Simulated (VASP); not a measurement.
# Li3Bi (Fm-3m) in VASP: notebook

The runs below take Li3Bi through single point, relaxation of cell and atoms, with PBE.

Program: VASP 6.6.1. These are calculated values, not measurements. Logs are shortened: lines on timing, memory, paths and dates and some standing lists are left out, and cuts for length are marked.

## (1) The cell of the first run

Symmetry: Fm-3m, No. 225, cubic system. Conventional cell: a = 6.727 Å, b = 6.727 Å, c = 6.727 Å, α = 90.00°, β = 90.00°, γ = 90.00°. Around Bi (site symmetry m-3m) lie 8 Li at 2.91 Å. Around Li (site symmetry m-3m) lie 8 Li at 2.91 Å. Around Li (site symmetry -43m) lie 4 Bi at 2.91 Å and 4 Li at 2.91 Å.

The cell comes from a database or a generator and needn't be the stable form of this composition.

## (2) Single point, PBE (cell and atoms relaxed from a first guess)

INCAR

```
SYSTEM = Li3Bi
PREC = Accurate
ENCUT = 520
EDIFF = 1E-7
ISMEAR = -1
SIGMA = 0.08
LREAL = .FALSE.
LASPH = .TRUE.
NELM = 100
ALGO = Normal
ISIF = 2
LWAVE = .FALSE.
LCHARG = .FALSE.
GGA = PE
NBANDS = 20
```

KPOINTS

```
Automatic mesh
0
G
  11 11 11
  0 0 0
```

POSCAR

```
Li3Bi
1.0
    0.0000000000      3.3637034377      3.3637034377
    3.3637034377      0.0000000000      3.3637034377
    3.3637034377      3.3637034377      0.0000000000
Bi Li
1 3
Direct
    0.0000000000      0.0000000000      0.0000000000
    0.5000000000      0.5000000000      0.5000000000
    0.2500000000      0.2500000000      0.2500000000
    0.7500000000      0.7500000000      0.7500000000
```

Potentials or basis: VASP PAW PBE potentials, release 64 (Bi_d, Li_sv).

Run with:

```
$ cat potpaw_PBE.64/Bi_d/POTCAR potpaw_PBE.64/Li_sv/POTCAR > POTCAR
$ mpirun -np 1 vasp_std > vasp.out
```

OUTCAR:

```text
SYSTEM = Li3Bi
   PREC = Accurate
   ENCUT = 520
   EDIFF = 1E-7
   ISMEAR = -1
   LREAL = .FALSE.
   LASPH = .TRUE.
   NELM = 100
   ISIF = 2
   GGA = PE

 ion  position               nearest neighbor table
   1  0.000  0.000  0.000-   4 2.91   4 2.91   4 2.91   3 2.91   4 2.91   3 2.91   3 2.91   3 2.91

   2  0.500  0.500  0.500-
   3  0.250  0.250  0.250-   1 2.91   1 2.91   1 2.91   1 2.91
   4  0.750  0.750  0.750-   1 2.91   1 2.91   1 2.91   1 2.91

  LATTYP: Found a face centered cubic cell.
 ALAT       =     6.7274068754

  Lattice vectors:

 A1 = (   0.0000000000,   3.3637034377,   3.3637034377)
 A2 = (   3.3637034377,   0.0000000000,   3.3637034377)
 A3 = (   3.3637034377,   3.3637034377,   0.0000000000)

Analysis of symmetry for initial positions (statically):
=====================================================================
 Subroutine PRICEL returns:
 Original cell was already a primitive cell.

 Routine SETGRP: Setting up the symmetry group for a
 face centered cubic supercell.

 Subroutine GETGRP returns: Found 48 space group operations
 (whereof 48 operations were pure point group operations)
 out of a pool of 48 trial point group operations.

The static configuration has the point symmetry O_h .

Analysis of symmetry for dynamics (positions and initial velocities):
=====================================================================
 Subroutine PRICEL returns:
 Original cell was already a primitive cell.

 Routine SETGRP: Setting up the symmetry group for a
 face centered cubic supercell.

 Subroutine GETGRP returns: Found 48 space group operations
 (whereof 48 operations were pure point group operations)
 out of a pool of 48 trial point group operations.

The dynamic configuration has the point symmetry O_h .

 Subroutine INISYM returns: Found 48 space group operations
 (whereof 48 operations are pure point group operations),
 and found     1 'primitive' translations

----------------------------------------------------------------------------------------

                                     Primitive cell

  volume of cell :      76.1173

  direct lattice vectors                    reciprocal lattice vectors
     0.000000000  3.363703438  3.363703438    -0.148645685  0.148645685  0.148645685
     3.363703438  0.000000000  3.363703438     0.148645685 -0.148645685  0.148645685
     3.363703438  3.363703438  0.000000000     0.148645685  0.148645685 -0.148645685

  length of vectors
     4.756995021  4.756995021  4.756995021     0.257461878  0.257461878  0.257461878

  position of ions in fractional coordinates (direct lattice)
     0.000000000  0.000000000  0.000000000
     0.500000000  0.500000000  0.500000000
     0.250000000  0.250000000  0.250000000
     0.750000000  0.750000000  0.750000000

  ion indices of the primitive-cell ions
   primitive index   ion index
                 1           1
                 2           2
                 3           3
                 4           4

----------------------------------------------------------------------------------------

 KPOINTS: Automatic mesh

Automatic generation of k-mesh.
 Grid dimensions read from file:
 generate k-points for:   11   11   11

 Generating k-lattice:

  Cartesian coordinates                     Fractional coordinates (reciprocal lattice)
    -0.013513244  0.013513244  0.013513244     0.090909091  0.000000000  0.000000000
     0.013513244 -0.013513244  0.013513244     0.000000000  0.090909091  0.000000000
     0.013513244  0.013513244 -0.013513244     0.000000000  0.000000000  0.090909091

  Length of vectors
     0.023405625  0.023405625  0.023405625

  Shift w.r.t. Gamma in fractional coordinates (k-lattice)
     0.000000000  0.000000000  0.000000000

 Subroutine IBZKPT returns following result:
 ===========================================

 Found     56 irreducible k-points:

 Following reciprocal coordinates:
            Coordinates               Weight
  0.000000  0.000000  0.000000      1.000000
  0.090909  0.000000  0.000000      8.000000
  0.181818  0.000000  0.000000      8.000000
  0.272727  0.000000  0.000000      8.000000
  0.363636  0.000000  0.000000      8.000000
  0.454545  0.000000  0.000000      8.000000
[... 16 lines left out ...]
 -0.272727  0.181818  0.000000     24.000000
 -0.181818  0.181818  0.000000     12.000000
 [... further k-points ...]
   k-points           NKPTS =     56   k-points in BZ     NKDIM =     56   number of bands    NBANDS=     20
   number of dos      NEDOS =    301   number of ions     NIONS =      4
   total plane-waves  NPLWV =  46656
   dimension x,y,z NGX =    36 NGY =   36 NGZ =   36
   dimension x,y,z NGXF=    72 NGYF=   72 NGZF=   72
   ions per type =               1   3
   NGX,Y,Z   is equivalent  to a cutoff of  12.58, 12.58, 12.58 a.u.
   NGXF,Y,Z  is equivalent  to a cutoff of  25.16, 25.16, 25.16 a.u.
 SYSTEM =  Li3Bi
   PREC   = accura    normal or accurate (medium, high low for compatibility)
   ISTART =      0    job   : 0-new  1-cont  2-samecut
   ICHARG =      2    charge: 1-file 2-atom 10-const
   ISPIN  =      1    spin polarized calculation?
   LNONCOLLINEAR =      F non collinear calculations
   LSORBIT =      F    spin-orbit coupling
   LASPH  =      T    aspherical Exc in radial PAW
   ENCUT  =  520.0 eV  38.22 Ry    6.18 a.u.   8.84  8.84  8.84*2*pi/ulx,y,z
   NELM   =    100;   NELMIN=  2; NELMDL= -5     # of ELM steps
   EDIFF  = 0.1E-06   stopping-criterion for ELM
   LREAL  =      F    real-space projection
   EDIFFG = 0.1E-05   stopping-criterion for IOM
   NSW    =      0    number of steps for IOM
   IBRION =     -1    ionic relax: 0-MD 1-quasi-New 2-CG
   NFREE  =      0    steps in history (QN), initial steepest desc. (CG)
   ISIF   =      2    stress and relaxation
   ISYM   =      2    0-nonsym 1-usesym 2-fastsym
   POTIM  = 0.5000    time-step for ionic-motion
   TEBEG  =    0.0;   TEEND  =   0.0 temperature during run
   PSTRESS=    0.0 pullay stress
   NELECT =      24.0000    total number of electrons
   NUPDOWN=      -1.0000    fix difference up-down
   EMIN   =  10.00;   EMAX   =-10.00  energy-range for DOS
   EFERMI =   0.00;   METHOD = LEGACY
   ISMEAR =    -1;   SIGMA  =   0.08  broadening in eV -4-tet -1-fermi 0-gaus
   EFERMI_NEDOS =   21; number of points for ismear=-14 and -15
   IALGO  =     38    algorithm
   IMIX   =      4    mixing-type and parameters
     AMIX     =   0.40;   BMIX     =  1.00
     AMIX_MAG =   1.60;   BMIX_MAG =  1.00
  volume/ion in A,a.u.               =      19.03       128.42
  Fermi-wavevector in a.u.,A,eV,Ry     =   1.114254  2.105635 16.892477  1.241562
  Thomas-Fermi vector in A             =   2.250847
   LORBIT       =      0    0 simple, 1 ext, 2 COOP (PROOUT), +10 PAW based schemes
   GGA     = PE    functional components
   LHFCALC =     F    Hartree Fock is set to
   AEXX    =    0.0000 exact exchange contribution
   IVDW    =     0    specifies the selected vdW correction
   LEPSILON=     F    determine dielectric tensor
   LRPA    =     F    only Hartree local field effects (RPA)
 non-spin polarized calculation
  energy-cutoff  :      520.00
  volume of cell :       76.12
 maximum number of plane-waves:      2085
   NGX = 17   NGY = 17   NGZ = 17

 number of electron      24.0000034 magnetization

 Free energy of the ion-electron system (eV)
  ---------------------------------------------------
  ext. energy  EPLUGINS =         0.00000000
  ---------------------------------------------------
  free energy    TOTEN  =       -11.79561965 eV

  energy without entropy =      -11.79444082  energy(sigma->0) =      -11.79503023

 E-fermi :   4.3384     XC(G=0):  -8.7241

 val. band max:        4.0806573108   @ k =  -0.0909   0.0909   0.0000
 cond. band min:       4.5025639874   @ k =   0.4545   0.4545   0.0000
 fundamental gap:      0.4219066767
 Fermi energy:         4.3383577873

 k-point     1 :       0.0000    0.0000    0.0000
  band No.  band energies     occupation
      1     -43.0817      2.00000
      2     -42.3214      2.00000
      3     -42.3153      2.00000
      4     -17.7949      2.00000
      5     -17.7949      2.00000
      6     -17.7949      2.00000
[... 12 lines left out ...]
     19       8.5924      0.00000
     20      11.2625      0.00000

 k-point     2 :       0.0909    0.0000    0.0000
  band No.  band energies     occupation
      1     -43.0816      2.00000
      2     -42.3212      2.00000
      3     -42.3153      2.00000
      4     -17.7945      2.00000
      5     -17.7945      2.00000
      6     -17.7945      2.00000
[... 12 lines left out ...]
     19       8.7303      0.00000
     20      11.7539      0.00000

 k-point     3 :       0.1818    0.0000    0.0000
  band No.  band energies     occupation
      1     -43.0815      2.00000
      2     -42.3209      2.00000
      3     -42.3157      2.00000
      4     -17.7937      2.00000
      5     -17.7936      2.00000
      6     -17.7936      2.00000
[... 12 lines left out ...]
     19       9.2491      0.00000
     20      12.4643      0.00000

 k-point     4 :       0.2727    0.0000    0.0000
  band No.  band energies     occupation
      1     -43.0814      2.00000
      2     -42.3203      2.00000
      3     -42.3162      2.00000
      4     -17.7925      2.00000
      5     -17.7925      2.00000
      6     -17.7925      2.00000
[... 12 lines left out ...]
     19      10.3069      0.00000
     20      13.0815      0.00000

 k-point     5 :       0.3636    0.0000    0.0000
  band No.  band energies     occupation
      1     -43.0814      2.00000
      2     -42.3196      2.00000
      3     -42.3170      2.00000
      4     -17.7916      2.00000
      5     -17.7916      2.00000
      6     -17.7915      2.00000
[... 12 lines left out ...]
     19      11.4179      0.00000
     20      14.1849      0.00000
[... 353 lines left out ...]
      6     -17.7896      2.00000
[... 12 lines left out ...]
     19      12.0029      0.00000
     20      13.4948      0.00000

 k-point    22 :      -0.3636    0.1818    0.0000
  band No.  band energies     occupation
      1     -43.0813      2.00000
      2     -42.3189      2.00000
      3     -42.3178      2.00000
      4     -17.7911      2.00000
      5     -17.7902      2.00000
      6     -17.7901      2.00000
[... 12 lines left out ...]
     19      11.3347      0.00000
     20      13.7423      0.00000

 k-point    23 :      -0.2727    0.1818    0.0000
  band No.  band energies     occupation
      1     -43.0814      2.00000
      2     -42.3196      2.00000
      3     -42.3170      2.00000
      4     -17.7913      2.00000
      5     -17.7911      2.00000
      6     -17.7910      2.00000
[... 12 lines left out ...]
     19      12.3254      0.00000
     20      12.5971      0.00000

 k-point    24 :      -0.1818    0.1818    0.0000
  band No.  band energies     occupation
      1     -43.0814      2.00000
      2     -42.3202      2.00000
      3     -42.3164      2.00000
      4     -17.7924      2.00000
      5     -17.7922      2.00000
      6     -17.7916      2.00000
[... 12 lines left out ...]
     19      11.0479      0.00000
     20      13.1842      0.00000

 [... further k-points ...]
[... 5 lines left out ...]
  --------------------------------------------------------------------------------------
  -------------------------------------------------------------------------------------
  Total       -0.0706680     -0.0706680     -0.0706680     -0.0000000      0.0000000     -0.0000000
  in kB       -1.4874771     -1.4874771     -1.4874771     -0.0000000      0.0000000     -0.0000000
  external PRESSURE =      -1.4874771 kB  Pullay stress =       0.0000000 kB

 VOLUME and BASIS-vectors are now :
 -----------------------------------------------------------------------------
  energy-cutoff  :      520.00
  volume of cell :       76.12
      direct lattice vectors                 reciprocal lattice vectors
     0.000000000  3.363703438  3.363703438    -0.148645685  0.148645685  0.148645685
     3.363703438  0.000000000  3.363703438     0.148645685 -0.148645685  0.148645685
     3.363703438  3.363703438  0.000000000     0.148645685  0.148645685 -0.148645685

 POSITION                                       TOTAL-FORCE (eV/Angst)
 -----------------------------------------------------------------------------------
      0.00000      0.00000      0.00000         0.000000      0.000000      0.000000
      3.36370      3.36370      3.36370         0.000000      0.000000      0.000000
      1.68185      1.68185      1.68185         0.000000     -0.000000      0.000000
      5.04556      5.04556      5.04556        -0.000000     -0.000000     -0.000000
 -----------------------------------------------------------------------------------
    total drift:                               -0.000000      0.000000      0.000000

  FREE ENERGIE OF THE ION-ELECTRON SYSTEM (eV)
  ---------------------------------------------------
  free  energy   TOTEN  =       -11.7956196508 eV

  energy  without entropy=      -11.7944408192  energy(sigma->0) =      -11.79503023
```

Run time: 49 s. Hardware: 1 thread of Intel Xeon 6975P-C (Granite Rapids), shared host; peak memory 0.23 GiB.

Results:

- Free energy: -11.7956 eV
- Band gap on the k mesh: 0.42 eV, indirect (least direct gap 0.94 eV)

Levels at points of the mesh, in eV from the valence-band top:
```csv
k point,band 9,band 10,band 11,band 12,band 13,band 14,band 15,band 16
"(0.00, 0.00, 0.00)",-10.68,-0.01,-0.01,-0.01,0.93,2.92,2.92,2.92
```

Caveat: the cutoff is under 1.25 times the usual one of these potentials, so pressure, stress and relaxed cells hold a basis-set (Pulay) error; spin-orbit coupling is left out, which as a rule narrows the gap of such compounds by several tenths of an eV; an odd mesh through Γ misses points on the zone boundary, where band edges often lie.

## (3) Relaxation of cell and atoms, PBE (cell and atoms relaxed from a first guess)

INCAR

```
SYSTEM = Li3Bi
PREC = Accurate
ENCUT = 600
EDIFF = 1E-7
ISMEAR = -1
SIGMA = 0.08
LREAL = .FALSE.
LASPH = .TRUE.
NELM = 100
ALGO = Fast
ISIF = 3
LWAVE = .FALSE.
LCHARG = .FALSE.
GGA = PE
IBRION = 2
NSW = 100
EDIFFG = -0.005
```

KPOINTS

```
regular mesh
0
G
  11 11 11
  0 0 0
```

POSCAR

```
Li3Bi
1.0
    0.0000000000      3.3517634050      3.3517634050
    3.3517634050      0.0000000000      3.3517634050
    3.3517634050      3.3517634050      0.0000000000
Bi Li
1 3
Direct
    0.0000000000      0.0000000000      0.0000000000
    0.5000000000      0.5000000000      0.5000000000
    0.2500000000      0.2500000000      0.2500000000
    0.7500000000      0.7500000000      0.7500000000
```

Potentials or basis: VASP PAW PBE potentials, release 64 (Bi_d, Li_sv).

Run with:

```
$ cat potpaw_PBE.64/Bi_d/POTCAR potpaw_PBE.64/Li_sv/POTCAR > POTCAR
$ mpirun -np 1 vasp_std > vasp.out
```

OUTCAR:

```text
SYSTEM = Li3Bi
   PREC = Accurate
   ENCUT = 600
   EDIFF = 1E-7
   ISMEAR = -1
   LREAL = .FALSE.
   LASPH = .TRUE.
   NELM = 100
   ISIF = 3
   GGA = PE
   IBRION = 2
   NSW = 100
   EDIFFG = -0.005

 ion  position               nearest neighbor table
   1  0.000  0.000  0.000-   4 2.90   4 2.90   4 2.90   3 2.90   4 2.90   3 2.90   3 2.90   3 2.90

   2  0.500  0.500  0.500-
   3  0.250  0.250  0.250-   1 2.90   1 2.90   1 2.90   1 2.90
   4  0.750  0.750  0.750-   1 2.90   1 2.90   1 2.90   1 2.90

  LATTYP: Found a face centered cubic cell.
 ALAT       =     6.7035268100

  Lattice vectors:

 A1 = (   0.0000000000,   3.3517634050,   3.3517634050)
 A2 = (   3.3517634050,   0.0000000000,   3.3517634050)
 A3 = (   3.3517634050,   3.3517634050,   0.0000000000)

Analysis of symmetry for initial positions (statically):
=====================================================================
 Subroutine PRICEL returns:
 Original cell was already a primitive cell.

 Routine SETGRP: Setting up the symmetry group for a
 face centered cubic supercell.

[... 176 lines left out ...]

  FORCE on cell =-STRESS in cart. coord.  units (eV):
  Direction    XX          YY          ZZ          XY          YZ          ZX
  --------------------------------------------------------------------------------------
  -------------------------------------------------------------------------------------
  Total        0.0648753      0.0648753      0.0648753      0.0000000     -0.0000000      0.0000000
  in kB        1.3801939      1.3801939      1.3801939      0.0000000     -0.0000000      0.0000000
  external PRESSURE =       1.3801939 kB  Pullay stress =       0.0000000 kB
[... 63 lines left out ...]
--------------------------------------- Ionic step        3  -------------------------------------------

 number of electron      23.9999986 magnetization

 Free energy of the ion-electron system (eV)
  ---------------------------------------------------
  ext. energy  EPLUGINS =         0.00000000
  ---------------------------------------------------
  free energy    TOTEN  =       -11.79414043 eV

  energy without entropy =      -11.79297435  energy(sigma->0) =      -11.79355739

 E-fermi :   4.3776     XC(G=0):  -8.7437

 val. band max:        4.1195009027   @ k =  -0.0909   0.0909   0.0000
 cond. band min:       4.5426865826   @ k =   0.4545   0.4545   0.0000
 fundamental gap:      0.4231856798
 Fermi energy:         4.3776128477

 k-point     1 :       0.0000    0.0000    0.0000
  band No.  band energies     occupation
      1     -43.0358      2.00000
      2     -42.2764      2.00000
      3     -42.2704      2.00000
      4     -17.7612      2.00000
      5     -17.7612      2.00000
      6     -17.7612      2.00000
[... 433 lines left out ...]
      3     -42.2714      2.00000
      4     -17.7587      2.00000
      5     -17.7584      2.00000
      6     -17.7578      2.00000
[... 8 lines left out ...]
     15       7.6950      0.00000
     16       7.8369      0.00000

 [... further k-points ...]
[... 5 lines left out ...]
  --------------------------------------------------------------------------------------
  -------------------------------------------------------------------------------------
  Total       -0.0060431     -0.0060431     -0.0060431     -0.0000000     -0.0000000     -0.0000000
  in kB       -0.1278728     -0.1278728     -0.1278728     -0.0000000     -0.0000000     -0.0000000
  external PRESSURE =      -0.1278728 kB  Pullay stress =       0.0000000 kB
[... 19 lines left out ...]
  FREE ENERGIE OF THE ION-ELECTRON SYSTEM (eV)
  ---------------------------------------------------
  free  energy   TOTEN  =       -11.7941404260 eV

  energy  without entropy=      -11.7929743541  energy(sigma->0) =      -11.79355739

 reached required accuracy - stopping structural energy minimisation
```

It took 7 min on 1 thread of Intel Xeon 6975P-C (Granite Rapids), shared host; peak memory 0.3 GiB.

Results:

* Free energy: -11.7941 eV
* Relaxed volume: 18.93 Å³/atom
* Relaxed cell: a = 4.749 Å, b = 4.749 Å, c = 4.749 Å, α = 60.00°, β = 60.00°, γ = 60.00°
* Space group after relaxing (to 0.05 Å): Fm-3m (No. 225)
* Energy gained by relaxing: 0.0 meV/atom
* Ionic steps: 3
* Pressure after relaxing: 0.0 GPa
* Band gap on the k mesh: 0.42 eV, indirect (least direct gap 0.96 eV)

The path:
```tsv
step	energy change (eV)	largest force (eV/Å)	pressure (GPa)	volume (Å³)
1	0.0000	0.0000	0.14	75.31
2	-0.0001	0.0000	0.08	75.49
3	-0.0002	0.0000	-0.01	75.72
```

Final structure:
```
Bi Li
1.0
     0.00000    3.35780    3.35780
     3.35780    0.00000    3.35780
     3.35780    3.35780    0.00000
Bi Li
1 3
Direct
  0.00000 0.00000 0.00000
  0.50000 0.50000 0.50000
  0.25000 0.25000 0.25000
  0.75000 0.75000 0.75000
```

Caveat: the cutoff is under 1.25 times the usual one of these potentials, so pressure, stress and relaxed cells hold a basis-set (Pulay) error; spin-orbit coupling is left out, which as a rule narrows the gap of such compounds by several tenths of an eV; an odd mesh through Γ misses points on the zone boundary, where band edges often lie.
